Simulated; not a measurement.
Ge2TeSe, ordered on the rocksalt lattice (R-3m) with 4 atoms a cell, relaxed with r2SCAN, was run in a PAW code under altered settings. All numbers are computed, without spin polarisation but where a row says otherwise.

```
CELL_PARAMETERS angstrom
2.05434 1.18607 6.67821
-2.05434 1.18607 6.67821
0.00000 -2.37215 6.67821
ATOMIC_POSITIONS crystal
Se 0.00000 0.00000 0.00000
Te 0.50000 0.50000 0.50000
Ge 0.25521 0.25521 0.25521
Ge 0.74479 0.74479 0.74479
```

The base run's other keys:
```yaml
kpoints:
  mp_grid: { grid: [4, 4, 4] }
hamiltonian:
  xc: hse06
scf:
  occupations: { method: fixed }
  n_extra_bands: 5
```

It takes 19 iterations with 1901 plane waves at 420 eV and 13 k points, and leaves a mean stress of -0.10 GPa. The gap over this mesh is 0.549 eV.

Outcomes, with energy and stress as changes against the base:
```csv
setting,outcome,ΔF (meV/atom),Δ mean stress (GPa),gap on the mesh (eV),iterations
"PBE hybrid, exx coeff 1.0, omega 0.5 1/Å",converged,–,-1.9,0.594,28
hamiltonian.xc: hf,converged,–,+8.5,4.276,31
```
A dash marks a value that wasn't obtained or can't be compared. Stress is positive in compression.

- PBE hybrid, exx coeff 1.0, omega 0.5 1/Å. That is 100 % exact exchange, screened with ω = 0.5 1/Å, against HSE06's 25 % screened at 0.208 1/Å. The mean stress moves by -1.9 GPa and the gap on the mesh by +0.045 eV (to 0.594). Totals of different functionals aren't comparable.
- hamiltonian.xc: hf. The mean stress moves by +8.5 GPa and the gap on the mesh by +3.728 eV (to 4.276). It's another functional on the same cell, so totals aren't comparable.

No spin-orbit coupling is included; it can move band edges with weight on the heavy atoms by tenths of an eV.

The stress of a hybrid is loosely converged in these runs.

Run times: 3 timed runs behind this (inputs of 4 atoms) took 87 to 94 s of wall time each, on 4 threads (processor not recorded). Of these: HSE06 single point, 91 s. Launch command: `dft run input.yaml --threads 4 --pin off --max-ram 3686MiB --backend cpu --events-out ev --progress --plain --runs-dir out`. The program was a development build.
